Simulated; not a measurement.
AlGaP2 as one 4-atom ordering (P-4m2) on the zincblende lattice at its r2SCAN geometry, run at 2 levels of theory. No magnetic order and no zero-point or thermal motion; the cell was built from a prototype and may be hypothetical.

The PBE+SOC input:
```yaml
crystal:
  lattice:
    - [3.8678918778, 0.0, 0.0]
    - [0.0, 3.8678918778, 0.0]
    - [0.0, 0.0, 5.4586812986]
  atoms:
    - { symbol: Al, position: [0.0, 0.0, 0.0] }
    - { symbol: P, position: [0.0, 0.5, 0.249813805] }
    - { symbol: Ga, position: [0.5, 0.5, 0.5] }
    - { symbol: P, position: [0.5, 0.0, 0.750186195] }
kpoints:
  mp_grid: { grid: [6, 6, 6] }
  band_path:
    path:
      - [0.0, 0.0, 0.0]
      - [0.0, 0.5, 0.0]
      - [0.5, 0.5, 0.0]
      - [0.0, 0.0, 0.5]
      - [0.0, 0.5, 0.5]
      - [0.5, 0.5, 0.5]
      - [0.463542, 0.463542, 0.0]
      - [0.0, 0.0, 0.05]
    npoints: 1
hamiltonian:
  xc: pbe
scf:
  occupations: { method: fixed }
  n_extra_bands: 10
magnetization:
  noncollinear: true
  spin_orbit: true
output:
  forces: true
  stress: true
  eigenvalues: true
```

Main results, then, where recorded, the levels near the gap in eV from the Fermi energy (columns number the bands from 0), one row a point of the path (Γ, X, M, Z, R, A, M–Γ (0.07), Γ–Z (0.10)):
```
Crystal: 4 atoms, lattice volume = 81.665 Å³
Symmetry: 8 space group operations + 8 with time reversal
Magnetic group: BNS 115.284 (UNI 944)
```
```
Basis set: ecut = 420 eV, 1611 PW (Γ)
k-points: 40 of 216 (time reversal used)
SCF 1 converged in 8 iterations: F = -5834.061645 eV  dr2 = 4.40e-8
Free energy (F): -5834.061645 eV
Fermi energy:    6.013654 eV
--- Forces (eV/Å), atoms counted from 1 ---
  atom   1  Al      0.00000      0.00000      0.00000
  atom   2  P       0.00000      0.00000    -0.06866
  atom   3  Ga      0.00000      0.00000      0.00000
  atom   4  P       0.00000      0.00000      0.06866
--- Stress (GPa, compression-positive) ---
        1.912216       0.000000       0.000000
        0.000000       1.912216       0.000000
        0.000000       0.000000       1.883991
  P = ⅓ Tr σ = 1.9028 GPa (19.028 kbar)
```
```tsv
band_16	band_17	band_18	band_19	band_20	band_21	band_22	band_23	band_24	band_25	band_26	band_27	band_28	band_29	band_30	band_31
-2.404	-2.404	-2.402	-2.402	-0.091	-0.091	-0.020	-0.020	0.000	0.000	1.664	1.664	1.831	1.831	2.798	2.798
-4.475	-4.475	-3.118	-3.118	-3.084	-3.084	-1.057	-1.057	-1.026	-1.026	3.353	3.353	3.519	3.519	5.760	5.760
-5.486	-5.486	-2.420	-2.420	-2.393	-2.393	-2.383	-2.383	-2.355	-2.355	1.602	1.602	1.613	1.613	1.651	1.651
-2.894	-2.894	-1.626	-1.626	-1.622	-1.622	-1.380	-1.380	-1.350	-1.350	2.283	2.283	2.660	2.660	3.886	3.886
-5.780	-5.780	-1.014	-1.014	-0.989	-0.989	-0.925	-0.925	-0.874	-0.874	1.720	1.720	2.713	2.713	4.539	4.539
-5.168	-5.168	-3.467	-3.467	-3.257	-3.257	-3.122	-3.122	-3.093	-3.093	4.471	4.471	4.473	4.473	5.085	5.085
-5.438	-5.437	-2.462	-2.448	-2.444	-2.437	-2.368	-2.366	-2.354	-2.348	1.578	1.581	1.710	1.717	1.779	1.781
-2.395	-2.395	-2.392	-2.392	-0.152	-0.152	-0.060	-0.060	-0.027	-0.027	1.631	1.631	1.913	1.913	2.853	2.853
```

The PBE+SOC gap is indirect, 1.58 eV (Γ to M–Γ (0.07 of the way from M)), below the direct gap of 1.66 eV at Γ–Z (0.10 of the way from Γ).

Problem. Another run on the same cell gave
```
Basis set: ecut = 420 eV, 1611 PW (Γ)
k-points: 18 of 64 (time reversal used)
SCF 1 stopped early in 2 iterations: F = -5833.892830 eV  dr2 = 1.65e-4
SCF 2 stopped early in 7 iterations: F = -5835.978135 eV  dr2 = 1.67e-6
hybrid outer 1: dexx = +1.125e-2 eV, tail = 3.07e-5 eV
SCF 3 converged in 5 iterations: F = -5835.977965 eV  dr2 = 1.94e-9
hybrid outer 2: dexx = +9.770e-7 eV, tail = 1.84e-8 eV, Δε = 3.93e-3 eV, ΔF = 6.87e-3 eV/Å
Free energy (F): -5835.977965 eV
Fermi energy:    5.535207 eV
--- Forces (eV/Å), atoms counted from 1 ---
  atom   1  Al      0.00000      0.00000      0.00000
  atom   2  P       0.00000      0.00000    -0.05234
  atom   3  Ga      0.00000      0.00000      0.00000
  atom   4  P       0.00000      0.00000      0.05234
--- Stress (GPa, compression-positive) ---
        0.596910       0.000000       0.000000
        0.000000       0.596910       0.000000
        0.000000       0.000000      -0.062567
  P = ⅓ Tr σ = 0.3771 GPa (3.771 kbar)
```
```tsv
band_8	band_9	band_10	band_11	band_12	band_13	band_14	band_15
-2.612	-2.612	-0.015	0.000	0.000	2.354	2.681	3.732
-4.882	-3.349	-3.299	-1.147	-1.069	4.293	4.409	6.788
-6.021	-2.583	-2.581	-2.581	-2.570	2.296	2.296	2.442
-3.093	-1.746	-1.746	-1.455	-1.455	3.115	3.459	4.813
-6.332	-1.088	-1.048	-0.955	-0.932	2.604	3.581	5.486
-5.653	-3.721	-3.552	-3.328	-3.328	5.322	5.322	6.249
-5.966	-2.641	-2.628	-2.555	-2.552	2.291	2.406	2.556
-2.601	-2.601	-0.086	-0.028	-0.028	2.341	2.738	3.790
```
Which level of theory and mesh gave it?

Solution. It is HSE06, judged by the exchange loop and the size of the gap (a near hybrid could fit too), on 4×4×4; the blocks that differ from the first input, but for the band path:
```yaml
kpoints:
  mp_grid: { grid: [4, 4, 4] }
hamiltonian:
  xc: hse06
scf:
  occupations: { method: fixed }
  n_extra_bands: 5
```
(magnetization left out)
The HSE06 gap is indirect, 2.29 eV (Γ to M–Γ (0.07 of the way from M)), below the direct gap of 2.35 eV at Γ. The mean pressure at these positions is +0.4 GPa, compression counted positive. The stress of a hybrid is loosely converged here.

The hybrids run on coarser meshes, which limits their stresses and small splittings of levels.

Totals of different functionals, or with and without spin-orbit coupling, can't be compared.

Only the levels marked +SOC include spin-orbit coupling.

The meshes of the hybrids are coarse, so their gaps aren't converged to the digits shown.

Time and hardware: 5 timed runs behind this (inputs of 4 atoms) took 8.2 to 72 s of wall time each (median 25 s), on 2 threads (processor not recorded). Among them: PBE band structure, 8.2 s; PBE relaxation, 18 s; r2SCAN relaxation, 26 s; HSE06 single point, 72 s. Launch command: `dft run input.yaml --threads 2 --pin off --max-ram 2211MiB --backend cpu --events-out ev --progress --plain --runs-dir out`. Each time covers all that its run computed. The program was a development build.
